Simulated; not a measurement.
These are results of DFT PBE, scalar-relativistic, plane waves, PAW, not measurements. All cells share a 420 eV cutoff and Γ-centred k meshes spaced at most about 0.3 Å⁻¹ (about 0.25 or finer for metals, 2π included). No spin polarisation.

Temperature and zero-point effects are left out.

Two forms of Si5P2 were relaxed alike.

A. Space group P-3m1 (No. 164), trigonal, a = 3.779 Å, c = 10.848 Å. Around Si on a site of symmetry 3m lie 1 P at 2.27 Å and 3 Si at 2.33 Å; Si on a second site of symmetry 3m is surrounded by 4 Si at 2.33–2.36 Å; around Si on a site of symmetry -3m lie 6 P at 2.47 Å; P has 1 Si at 2.27 Å and 3 Si at 2.47 Å.

B. Space group Cmm2 (No. 35), orthorhombic, a = 6.602 Å, b = 7.811 Å, c = 5.380 Å. Si on a site of symmetry mm2 is surrounded by 2 P at 2.26 Å and 2 Si at 2.49 Å; Si on a site of symmetry m is surrounded by 4 Si at 2.39–2.54 Å; Si on a site of symmetry 2 is surrounded by 2 P at 2.23 Å and 2 Si at 2.39 Å; P is surrounded by 3 Si at 2.23–2.26 Å.

Question: Which would you expect to be lower, and how large is the difference?

Answer: A is lower, by 49 meV/atom. A has space group P-3m1 (No. 164), 19.2 Å³/atom and no gap on its mesh; B has space group Cmm2 (No. 35), 19.8 Å³/atom and a gap of 0.27 eV. Counting Si atoms around P (those within 1.25 times the shortest such distance or 1.15 times the sum of covalent radii), A has P 4 and B has P 3. A and B both hold Si–Si nets. The denser one is the lower, and pressure would at first widen the difference. Both come from invented guesses. The lowest form computed isn't among them: it has space group P-3m1 (No. 164), 22.3 Å³/atom and lies 52 meV/atom below the best shown.

Kohn–Sham gaps at this level usually fall short of measured ones. Cells relaxed within their symmetry can be saddle points. Some types were kept out of the candidates beforehand, so the set may lack a known form.
